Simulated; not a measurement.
AgI built on the wurtzite prototype, relaxed with r2SCAN. The symmetry is P6_3mc (No. 186, hexagonal); conventional cell a = 4.651 Å, c = 7.599 Å, 35.59 Å³ an atom. Ag has 4 I at 2.85 Å; I has 4 Ag at 2.85 Å.

The axes x, y and z are those of this cell:
```
CELL_PARAMETERS angstrom
4.65087 0.00000 0.00000
-2.32544 4.02777 0.00000
0.00000 0.00000 7.59930
ATOMIC_POSITIONS crystal
Ag 0.33333 0.66667 0.00000
Ag 0.66667 0.33333 0.50000
I 0.33333 0.66667 0.37500
I 0.66667 0.33333 0.87500
```

Unstrained: The PBE gap is direct at Γ: 1.367 eV. With r2SCAN the gap is 1.861 eV and direct, at Γ. With HSE06 the gap is 2.531 eV and direct, at Γ. Meshes: PBE 6×6×4, r2SCAN 6×6×4, HSE06 6×6×2. Strains are changes of length per length, and xy shears are angles. After each strain the atoms were relaxed again with r2SCAN within the symmetry that the strain leaves, so tilts or polar shifts that break it weren't tested; points keep the names that they have in the unstrained zone. (Simulation; spin polarisation is off.)

Question: Apply xy shear, engineering strain (angle) +1.79 %. How far does the gap move, against the unstrained cell?

Answer: PBE: the gap goes from 1.367 to 1.353 eV (-0.014 eV); with r2SCAN the top three valence levels at Γ, grouped 2+1 from the top over 62 meV, become 1+1+1 over 75 meV. r2SCAN: the gap goes from 1.861 to 1.847 eV (-0.014 eV). The r2SCAN energy rises by 0.2 meV an atom.

Spin-orbit coupling is left out, which matters wherever the heavy atoms make up the band edges.

The meshes of the hybrids are coarse, so their gaps aren't converged to the digits shown.

The splittings at Γ are without spin-orbit coupling, which regroups them where it is of like size or larger.

Wall time of the runs with 4 atoms in the input: PBE single point (2 runs), 12 s each; r2SCAN single point (2 runs), 19 to 20 s each; HSE06 single point, 5.3 min. They ran on 4 threads of Intel Xeon at 2.5 GHz (Skylake/Cascade Lake), where recorded. Launch command of the longest: `dft run input.yaml --threads 4 --pin off --max-ram 4608MiB --backend cpu --events-out ev --progress --plain --runs-dir out`. The times give a sense of scale, and aren't a controlled comparison. Some hosts were shared, so the times are rough. The program was a development build.
